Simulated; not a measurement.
Crystal: PdAu.

```xyz
2
Lattice="0.0000 2.4346 2.4346 2.4346 0.0000 2.4346 2.4346 2.4346 0.0000" Properties=species:S:1:pos:R:3 pbc="T T T"
Pd    0.0000    0.0000    0.0000
Au    2.4346    2.4346    2.4346
```

The cell was built by a generator and needn't be a form met in nature.

Program: an electronic-structure code. Alike in all runs: potentials or basis built-in PAW; cell as given; cutoff (eV) 420. Hardware: 2 threads of Intel(R) Xeon(R) Platinum 8488C (Sapphire Rapids), with other jobs on the host.

Q: Order these runs on this cell by their wall time, lowest first.
A. task band structure; level PBE; spin off; k mesh 9 × 9 × 9; smearing fermi-dirac 0.05 eV; points for each segment of the path 14
B. task single point; level PBE; spin off; k mesh 9 × 9 × 9; smearing gaussian 0.011 eV
C. task band structure; level LDA; spin SOC, no magnetisation; k mesh 7 × 7 × 7; smearing fermi-dirac 0.05 eV; points for each segment of the path 14

A: B (0.56 s), A (1.4 s), C (8.3 s).
